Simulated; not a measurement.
YbAsSe2: reading a single point

```xyz
8
Lattice="5.7603 0.0000 0.0000 -0.1532 5.7890 0.0000 -0.0841 -0.2770 5.7804" Properties=species:S:1:pos:R:3 pbc="T T T"
Yb    1.5012    4.1428    0.3184
Yb    4.0219    1.3692    5.4620
As    1.0479    1.3212    2.6729
As    4.4752    4.1908    3.1075
Se    1.2311    4.0865    2.9195
Se    4.2920    1.4255    2.8609
Se    1.4303    1.5515    0.1880
Se    4.0928    3.9605    5.5924
```

The numbers come from plane-wave PAW DFT: PBE, collinear spin, 420 eV, 3×3×3 (shifted by 0, 0.5, 0.5 steps) k points, fermi-dirac occupations (width 0.1 eV). Nothing was relaxed.

The state carries no moments; the state need not be the lowest.

(1) What does the stress say?

(2) Describe some of the short contacts.

(3) Is it stable against the elements?

(4) What happens at the Fermi level?

(5) Give the Bader charges.

(6) Which atom feels the largest force, and which way?

Origin: a known structure type with other elements, at an estimated volume, so it need not be a known compound. Caveats: the input typed no starting moments; the k mesh is coarse if the cell is a metal; atoms or cell far from equilibrium; f levels without a U or exact exchange are poorly placed.

Results:

(1) The pressure is 6.2 GPa (compression positive), so with the atoms held at these fractions the cell would first expand; the forces are large, so a full relaxation may end otherwise. The principal stresses 2.3, 6.4, 9.9 GPa differ, so its shape would change too.

(2) As–Se at 2.52 Å: least valence density 0.48 e/Å³ and ELF 0.60 there. Yb–Se at 2.60 Å: least valence density 0.41 e/Å³ and ELF 0.21 there. Both are smooth PAW fields, read partly inside the augmentation spheres.

(3) -0.71 eV an atom against the elements' usual phases (free molecules for gases, crystals otherwise, with no correction for O₂ or N₂), so it is bound against them; other compounds may still compete. Relaxing would lower it.

(4) It is a metal, with about 4.2 states/eV a cell as the mean within 0.25 eV of the Fermi level, mostly As p (36 %), Yb f (33 %) and Se p (13 %).

(5) Bader charges in e: Yb +1.45, As +0.22, Se -1.01 to -0.66. In the mean Yb gives up most and Se takes most.

(6) The largest is on Yb1 (and as large on other atoms): 2.40 eV/Å, components (-0.90, 1.87, -1.21). It makes 138° with the line to a nearest neighbour, Se7 at 2.60 Å, pointing away from it.

Time and hardware: the run behind this (8 atoms in its input) took 2.7 min of wall time on one thread of Intel Xeon Platinum 8259CL (Skylake/Cascade Lake). The command was `dft run input.yaml --threads 1 --pin off --max-ram 2560MiB --backend cpu --events-out ev --progress --plain --runs-dir out`. The host was shared, and the program was a development build.
